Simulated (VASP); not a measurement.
# VN: relaxation of cell and atoms with PBEsol

The system is VN.

```
CELL_PARAMETERS angstrom
0.00000 2.04000 2.04000
2.04000 0.00000 2.04000
2.04000 2.04000 0.00000
ATOMIC_POSITIONS crystal
V 0.00000 0.00000 0.00000
N 0.50000 0.50000 0.50000
```

The cell was built by a generator and needn't be a form met in nature.

```yaml
Program: VASP 6.6.1
Task: relaxation of cell and atoms
Functional: PBEsol
Potentials_or_basis: VASP PAW PBE potentials, release 64 (V_sv, N)
Cutoff: 600 eV
k_mesh: 18 × 18 × 18
Occupations: methfessel-paxton, width 0.1 eV
Spin: no spin polarisation
Further_INCAR_settings: ALGO = Normal; EDIFF = 1e-06; IBRION = 2; EDIFFG = -0.005; NSW = 60; ISIF = 3
```

- Relaxed volume: 8.46 Å³/atom
- Relaxed cell: a = 2.881 Å, b = 2.881 Å, c = 2.881 Å, α = 60.00°, β = 60.00°, γ = 60.00°
- Space group after relaxing (to 0.05 Å): Fm-3m (No. 225)
- Energy gained by relaxing: 0.1 meV/atom
- Ionic steps: 3
- Pressure after relaxing: 0.0 GPa

The path:
```csv
step,energy change (eV),largest force (eV/Å),pressure (GPa),volume (Å³)
1,0.0000,0.0000,-1.30,16.98
2,0.0004,0.0000,2.10,16.81
3,-0.0003,0.0000,0.00,16.92
```

Final structure:
```
CELL_PARAMETERS angstrom
0.00000 2.03747 2.03747
2.03747 0.00000 2.03747
2.03747 2.03747 0.00000
ATOMIC_POSITIONS crystal
V 0.00000 0.00000 0.00000
N 0.50000 0.50000 0.50000
```

Levels at points of the mesh, in eV from the Fermi level:
| k point | band 5 | band 6 | band 7 | band 8 | band 9 | band 10 | band 11 | band 12 | band 13 |
| --- | --- | --- | --- | --- | --- | --- | --- | --- | --- |
| (0.00, 0.00, 0.00) | -18.19 | -2.28 | -2.28 | -2.28 | -1.63 | -1.63 | -1.63 | -0.52 | -0.52 |
| (0.50, 0.00, 0.00) | -15.27 | -9.21 | -6.33 | -6.33 | 0.65 | 0.65 | 1.57 | 5.26 | 5.26 |
| (0.50, 0.50, 0.00) | -16.34 | -6.83 | -4.06 | -3.74 | -3.74 | 0.52 | 1.31 | 1.31 | 2.92 |

It took 93 s on 1 thread of Intel(R) Xeon(R) Platinum 8375C CPU @ 2.90GHz (Ice Lake) (shared host), peak memory 0.18 GiB.

Caveat: the bands computed are all filled at some k points, so no gap is given; the PAW data sets were made with another functional, which shifts forces and pressure a little; the run has no spin polarisation.
